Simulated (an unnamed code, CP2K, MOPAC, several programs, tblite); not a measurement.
Energy against volume for an ordered 4-atom cell of MgCdTe2 on the wurtzite lattice (P3m1), at fixed shape and fractional coordinates, computed by several methods (PBE and r2SCAN, where shown, with plane waves in the unnamed code); the cell shown is that of r2SCAN. With free coordinates or axes held, a curve is too stiff, and on another method's shape its minimum isn't the method's own volume. The symmetry is P3m1 (No. 156, trigonal); conventional cell a = 4.607 Å, c = 7.519 Å, 34.55 Å³ an atom. Around Mg lie 4 Te at 2.80–2.81 Å; around Cd lie 4 Te at 2.84 Å; around Te lie 1 Mg at 2.81 Å and 3 Cd at 2.84 Å; around Te lie 3 Mg at 2.80 Å and 1 Cd at 2.84 Å. Simulation only: spin-unpolarised, and no claim that this is the phase found in nature. Energies count from each curve's lowest point; fits are third-order Birch-Murnaghan.

```yaml
crystal:
  lattice:
    - [4.60695, 0.00000, 0.00000]
    - [-2.30348, 3.98974, 0.00000]
    - [0.00000, 0.00000, 7.51898]
  atoms:
    - { symbol: Mg, position: [0.33333, 0.66667, 0.99734] }
    - { symbol: Cd, position: [0.66667, 0.33333, 0.50199] }
    - { symbol: Te, position: [0.33333, 0.66667, 0.37075] }
    - { symbol: Te, position: [0.66667, 0.33333, 0.87991] }
```

PM7 (MOPAC), on the shape of the cell shown, as a cluster of 72 atoms at the zone centre:
```
V (Å³/atom)  E (meV/atom)
     30.405          0.00
     32.478        163.45
     34.551        398.81
     36.624        680.30
     38.697        985.18
```
The lowest point is an end point, so the minimum isn't bracketed.

Problem. GFN1-xTB (tblite), on the shape of the cell shown, as a cluster of 72 atoms at the zone centre, gives

| V (Å³/atom) | E (meV/atom) |
| --- | --- |
| 30.405 | 33.83 |
| 32.478 | 0.00 |
| 34.551 | 7.17 |
| 36.624 | 42.52 |
| 38.697 | 97.15 |

This method gives a far smaller gap than DFT, or none.
What equilibrium volume and bulk modulus follow?

Solution. V₀ = 33.06 Å³ an atom and B₀ = 45 GPa.

Problem. PBE/DZVP (CP2K), on the shape of the cell shown, gives
```csv
V (Å³/atom),E (meV/atom)
30.405,131.51
32.478,48.13
34.551,6.95
36.624,0.00
38.697,20.40
```
What equilibrium volume and bulk modulus follow?

Solution. V₀ = 36.06 Å³ an atom and B₀ = 39 GPa.

Problem. PBE, on the shape of its own relaxed cell, gives
```tsv
V (Å³/atom)	E (meV/atom)
33.268	15.18
34.330	3.54
35.391	0.00
36.453	3.34
37.515	12.50
```
What equilibrium volume and bulk modulus follow?

Solution. V₀ = 35.38 Å³ an atom and B₀ = 35 GPa.

PBE/SZV (CP2K), on the shape of the cell shown:
```
V (Å³/atom)  E (meV/atom)
     30.405        193.18
     32.478         86.03
     34.551         24.82
     36.624          0.00
     38.697          3.80
```
V₀ = 37.33 Å³ an atom and B₀ = 37 GPa.

Spin-orbit coupling is left out, which matters wherever the heavy atoms make up the band edges.

Wall time of the runs: PBE single point in the unnamed code (5 runs, 4 atoms), 5.4 to 6 s each on 2 threads. They ran on Arm Neoverse V1. The times give a sense of scale. The hosts were shared, so the times are rough. The unnamed code was a development build.
